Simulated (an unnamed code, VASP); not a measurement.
# Ga12N11 (V_N) in two plane-wave programs, part 3 of 3

Aim: how closely do two programs agree when they are given the same cell, functional and k mesh? The cell is taken from a series of runs on this material, whose earlier steps may have relaxed, scaled, displaced or heated it; both programs get it as it stands.

VASP 6.6.1 and the unnamed code.

So far. Step 3 (VASP: single point, r2SCAN, pair 1): The run ends at a pressure of 0.42 GPa, with forces up to 0.081 eV/Å.

**6. VASP: single point, r2SCAN, pair 2**

Level of this step: r2SCAN, spin-polarised from a ferromagnetic start; plane waves and PAW (Ga_d, N) (VASP).

The same cell, functional and mesh now go to VASP, with its own data sets.

INCAR

```
SYSTEM = Ga12N11
PREC = Accurate
ENCUT = 580
EDIFF = 1E-06
NELM = 200
ISMEAR = 0
SIGMA = 0.01
LREAL = .FALSE.
ALGO = Normal
METAGGA = R2SCAN
LASPH = .TRUE.
NBANDS = 143
ISPIN = 2
MAGMOM = 0 0 0 0 0.04 0 0 0.04 0 0.01 0.01 0.03 0.01 0.01 0.01 0.02 0.04 0.02 0.02 0.04 0.02 0.01 0.03
LORBIT = 11
LWAVE = .FALSE.
LCHARG = .FALSE.
ISIF = 2
ISYM = 0
NUPDOWN = 1
GGA_COMPAT = .FALSE.
LMIXTAU = .TRUE.
KPAR = 4
```

POSCAR

```
Ga12N11
1.0
    0.0000000000      4.4981938865      4.4981938865
    4.4981938865      0.0000000000      4.4981938865
    6.7472908298      6.7472908298      0.0000000000
Ga N
12 11
Direct
    0.9995890203      0.0018817833      0.9992073848
    0.0001433755      0.0025575390      0.3310003901
    0.9991534641      0.0014647805      0.6672553318
    0.9994358526      0.4997586327      0.9997829631
    0.0057374832      0.4997108925      0.3308457720
    0.9990955861      0.4989192158      0.6676742836
    0.4974756264      0.0017380275      0.9997164886
    0.4970300809      0.0089070285      0.3306511022
    0.4965910800      0.0014134669      0.6676671056
    0.4978115110      0.5001672913      0.0008481650
    0.4987669400      0.5012348570      0.3318301465
    0.4950545263      0.4973338436      0.6732417560
    0.1240015535      0.1263009269      0.0825894253
    0.1232800824      0.1257643640      0.4168054485
    0.1235374308      0.1258421898      0.7500023797
    0.1212061223      0.6263712776      0.0841036770
    0.1229685680      0.6270823666      0.4170407730
    0.1249285097      0.6270654339      0.7478225906
    0.6240810090      0.1235957676      0.0839978314
    0.6246727400      0.1254088734      0.4170391378
    0.6247803030      0.1272401636      0.7477850053
    0.6242176594      0.6264808267      0.0831934576
    0.6241058210      0.6264124850      0.7488075597
```

KPOINTS

```
Points of the shifted mesh
8
Reciprocal
 0.2500000000  0.2500000000  0.2500000000 1
 0.2500000000  0.2500000000  0.7500000000 1
 0.2500000000  0.7500000000  0.2500000000 1
 0.2500000000  0.7500000000  0.7500000000 1
 0.7500000000  0.2500000000  0.2500000000 1
 0.7500000000  0.2500000000  0.7500000000 1
 0.7500000000  0.7500000000  0.2500000000 1
 0.7500000000  0.7500000000  0.7500000000 1
```

Potentials, in the order of the species: Ga_d and N (PBE family, release 64).

Command:

```sh
mpirun -np 4 vasp_std
```

Numbers of over 12 decimals in the logs are rounded to 6 here.

Log:

```text
[banner, memory and clock lines left out]
running    4 mpi-ranks, on    1 nodes
[...]
[... a notice as in an earlier step ...]

 [... a notice as in an earlier step ...]

 LDA part: xc-table for (None), standard interpolation
 POSCAR, INCAR and KPOINTS ok, starting setup
[...]
entering main loop
       N       E                     dE             d eps       ncg     rms          rms(c)
DAV:   1     0.319101563032E+04    0.31910E+04   -0.85086E+04  5220   0.301E+03
DAV:   2     0.585910958480E+03   -0.26051E+04   -0.23611E+04  4576   0.862E+02
DAV:   3    -0.196686064927E+03   -0.78260E+03   -0.72353E+03  5584   0.292E+02
DAV:   4    -0.297508147935E+03   -0.10082E+03   -0.97774E+02  5272   0.106E+02
[...]
DAV:  22    -0.249385185212E+03    0.57789E-05   -0.88951E-06  5416   0.367E-02    0.493E-03
DAV:  23    -0.249385186369E+03   -0.11580E-05   -0.99024E-06  4768   0.131E-02    0.420E-03
DAV:  24    -0.249385186221E+03    0.14824E-06   -0.10276E-06  2792   0.503E-03
   1 F= -.24938519E+03 E0= -.24938519E+03  d E =-.467871E-25  mag=     1.0000
```

From OUTCAR (step 6):

```text
  Total        3.8821365      3.8695153      2.8593884     -1.5427962     -0.8205001     -0.7829459
  in kB       22.7795748     22.7055166     16.7783006     -9.0528096     -4.8145251     -4.5941647
  external PRESSURE =      20.7544640 kB  Pullay stress =       0.0000000 kB

 POSITION                                       TOTAL-FORCE (eV/Angst)
 -----------------------------------------------------------------------------------
      6.75041     11.23829      4.50481         0.030124      0.042395     -0.220727
      2.24486      2.23400      0.01215         0.173952      0.191266     -0.180741
      4.50875      8.99655      4.50097        -0.216556     -0.203432      0.063698
      8.99384     11.24148      6.74367         0.116742     -0.107842      0.103575
      4.48011      2.25812      2.27360         0.689234     -0.433843     -0.842352
      6.74923      8.99912      6.73836        -0.073232     -0.219878      0.214988
      6.75320      8.98312      2.24556        -0.111603      0.123845      0.094044
      2.27106      4.46674      2.27580        -0.443984      0.687512     -0.854502
      4.51130      6.73871      2.24012        -0.219354     -0.067807      0.205042
      2.25557      2.24498      4.48910        -0.062183     -0.068528      0.039121
      4.49361      4.48250      4.49820         0.628044      0.632480      0.241721
      6.77966      6.76941      4.46396        -0.702815     -0.723385      0.735471
      1.12538      1.11504      1.12591        -0.066751     -0.069985      0.049115
      3.37802      3.36685      1.12025         0.001146     -0.008008      0.107582
[...]
-----------------------------------------------------------------------------------
    total drift:                               -0.036434      0.039651      0.057767

  FREE ENERGIE OF THE ION-ELECTRON SYSTEM (eV)
  ---------------------------------------------------
  free  energy   TOTEN  =      -249.3851862213 eV

  energy  without entropy=     -249.3851862213  energy(sigma->0) =     -249.38518622

 magnetization (x)
# of ion       s       p       d       tot
------------------------------------------
    1        0.001   0.001   0.000   0.002
    2        0.001   0.001   0.001   0.002
    3        0.001   0.000   0.000   0.002
    4        0.004   0.002   0.001   0.007
    5        0.059   0.060   0.002   0.120
    6        0.001   0.000   0.001   0.002
    7        0.004   0.002   0.001   0.007
    8        0.059   0.060   0.002   0.121
    9        0.001   0.000   0.001   0.002
   10        0.012   0.002   0.002   0.017
   11        0.018  -0.002   0.007   0.023
   12        0.042   0.045   0.006   0.092
   13        0.003   0.006   0.000   0.008
[...]
--------------------------------------------------
tot          0.294   0.308   0.022   0.625

[... 2 parts as in an earlier step ...]

[... 1 further part left out ...]
[key lines of the parts left out:]
E-fermi :   5.3730
```

The run ends at a pressure of 2.08 GPa, with forces up to 1.2 eV/Å.

**7. Differences**

The two programs side by side:

| quantity | unnamed code | VASP | difference |
| --- | --- | --- | --- |
| total moment, fixed by the input (μB) | 1.00 | 1.00 | 0.00 |
| moment on Ga8 (μB) | 0.04 | 0.12 | -0.08 |
| moment on Ga5 (μB) | 0.04 | 0.12 | -0.08 |
| moment on Ga12 (μB) | 0.03 | 0.09 | -0.06 |

Forces on 7 of the 23 atoms, those with the largest forces and the largest differences (eV/Å; atoms numbered as in POSCAR):

```csv
atom,"unnamed code x, y, z","VASP x, y, z"
Ga5,"0.644, -0.400, -0.801","0.689, -0.434, -0.842"
Ga8,"-0.409, 0.650, -0.809","-0.444, 0.688, -0.855"
Ga11,"0.586, 0.585, 0.203","0.628, 0.632, 0.242"
Ga12,"-0.681, -0.682, 0.689","-0.703, -0.723, 0.735"
N18,"0.417, 0.035, -0.419","0.424, 0.029, -0.428"
N19,"-0.018, -0.386, 0.441","-0.021, -0.389, 0.445"
N21,"0.035, 0.419, -0.422","0.033, 0.422, -0.428"
```

The forces differ by 18 meV/Å r.m.s., which is 5.4 % of the r.m.s. force of 0.325 eV/Å (both taken over all components).

**8. Summary of results**

```yaml
r_m_s_force_difference_single_point_r2scan_pair_1: 16 meV/Å
r_m_s_force_difference_single_point_r2scan_pair_2: 5.4 % of the r.m.s. force
```

**Reading.** The r.m.s. force difference is 5.4 % of the r.m.s. force (single point, r2SCAN, pair 2), beyond the 3 % picked in this series as the mark of a large difference. What causes the difference of the single point, r2SCAN, pair 1 pair stays open here. What causes the difference of the single point, r2SCAN, pair 2 pair stays open here. Such differences can come from data sets, numerical settings and the points named under the comparisons, not from the functional's error against experiment.

[Lines on the potential files, build, host, timing and source positions are cut from VASP's logs without a mark.]

[Logs are printed without paths, hosts, clocks, repeated set-up lines and the standing remarks that a program may print on its own settings, such as how far it seeks lower states.]

[Hosts, paths, dates, database ids (printed as entryN), source tags and the programs' standing remarks are cut or masked in the printed files.]

[VASP runs that did not converge can be left out without a line of their own.]
